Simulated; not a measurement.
These are results of DFT PBE, scalar-relativistic, plane waves, PAW, not measurements. All cells share a 420 eV cutoff and Γ-centred k meshes spaced at most about 0.3 Å⁻¹ (about 0.25 or finer for metals, 2π included). Spin is collinear in cells that carry moments; the others ran without spin or lost their moments.

Temperature and zero-point effects are left out.

Two forms of CrB3P4 were relaxed alike.

1. (parallel moments up to 2.1 μB)

```
CELL_PARAMETERS angstrom
4.77085 0.00000 0.00000
0.00000 4.77085 0.00000
0.00000 0.00000 4.77085
ATOMIC_POSITIONS crystal
Cr 0.00000 0.00000 0.00000
B 0.00000 0.50000 0.50000
B 0.50000 0.50000 0.00000
B 0.50000 0.00000 0.50000
P 0.26752 0.73248 0.73248
P 0.73248 0.73248 0.26752
P 0.73248 0.26752 0.73248
P 0.26752 0.26752 0.26752
```

2. (no moments)

```
CELL_PARAMETERS angstrom
4.57225 0.00000 0.00000
0.00000 4.57225 0.00000
0.00000 0.00000 4.57225
ATOMIC_POSITIONS crystal
Cr 0.00000 0.00000 0.00000
B 0.50000 0.00000 0.00000
B 0.00000 0.00000 0.50000
B 0.00000 0.50000 0.00000
P 0.27773 0.27773 0.27773
P 0.72227 0.72227 0.27773
P 0.72227 0.27773 0.72227
P 0.27773 0.72227 0.72227
```

Problem. Which would you expect to be lower, and how large is the difference?

Solution. Cell 1 is lower, by 144 meV/atom. Cell 1 has Cr and B ordered on zinc blende sites, space group P-43m (No. 215), 13.6 Å³/atom and no gap on its mesh; cell 2 has space group P-43m (No. 215), 11.9 Å³/atom and no gap. Their magnetic states differ too, which can make part of the margin. The lower one is the more open, so pressure narrows the difference. In cell 1, around Cr lie 4 P at 2.21 Å; around B lie 4 P at 2.02 Å; P is surrounded by 3 B at 2.02 Å and 1 Cr at 2.21 Å. In cell 2, Cr is surrounded by 4 P at 2.20 Å and 6 B at 2.29 Å; B has 4 P at 2.06 Å and 2 Cr at 2.29 Å; P has 3 B at 2.06 Å and 1 Cr at 2.20 Å. Both come from invented guesses.

Another magnetic order may lie lower. Cells relaxed within their symmetry can be saddle points.
